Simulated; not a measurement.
Here is an unrelaxed guess for HfSn3Se8.

Space group P-3m1 (No. 164). a = 7.670 Å, b = 7.670 Å, c = 6.475 Å, α = 90.00°, β = 90.00°, γ = 120.00°
```tsv
atom	site	symmetry	x	y	z
Hf	1a	-3m.	0.0000	0.0000	0.0000
Sn	3e	.2/m.	0.5000	0.5000	0.0000
Se	6i	.m.	0.8333	0.6667	0.7571
Se	2d	3m.	0.3333	0.6667	0.7571
```

Theory: DFT PBE, scalar-relativistic, plane waves, PAW. Cutoff 420 eV; k points 3×3×4 on the computed 12-atom cell (Γ-centred); Gaussian smearing, width 0.10 eV; no spin polarisation.

Energies over the elements count from the elements' standard structures at the same level, with no fitted energy shifts. The references include grey tin.

Question: How far from equilibrium is it?

Answer: The pressure is 1.7 GPa (the mean over three directions, positive in compression), the largest force is 0.36 eV/Å, and the energy is −0.54 eV/atom against the elements. The shortest distance is 2.72 Å.

Question: How much does it gain on relaxing, and where does it end?

Answer: Relaxing gains under 0.03 eV/atom in 11 ionic steps and ends at −0.549 eV/atom on the finer mesh. The symmetry stays P-3m1 (No. 164). The volume per atom grows by 9.1 %, from 27.5 to 30.0 Å³. The shortest distance goes from 2.72 Å (Hf–Se and Sn–Se) to 2.71 Å (Hf–Se). Conventional cell: a = 7.713 Å, c = 6.987 Å. Hf is surrounded by 6 Se at 2.71 Å; around Sn lie 6 Se at 2.73–2.76 Å; around Se on a site of symmetry m lie 1 Hf at 2.71 Å and 2 Sn at 2.76 Å; 1 more site not described.

The last run used a 6×6×6 mesh for its 12-atom cell and Gaussian smearing of 0.01 eV. No dispersion correction is applied, so the spacing and binding between layers, chains or molecules are poorly described. Spin–orbit coupling, which can matter for Hf, is left out. The reference form of Se is held partly by dispersion forces, which this level lacks. The relaxation can't lower the symmetry of the start. A structure relaxed within its symmetry needn't be a true minimum. Another cell of HfSn3Se8 relaxed alike, in P-3m1, lies 40 meV/atom lower, so this cell isn't the stable form at this level.

Wall-clock times with 12 atoms in the input, where recorded: PBE single point, 11 s; PBE cell relaxation (3 runs), 92 s to 7.7 min each. They ran on one thread of Intel Xeon 6975P-C (Granite Rapids). Launch command: `dft run input.yaml --threads 1 --pin off --max-ram 2560MiB --backend cpu --events-out ev --progress --plain --runs-dir out`. Each time covers all that its run computed. The hosts were shared with other jobs. The program was a development build.
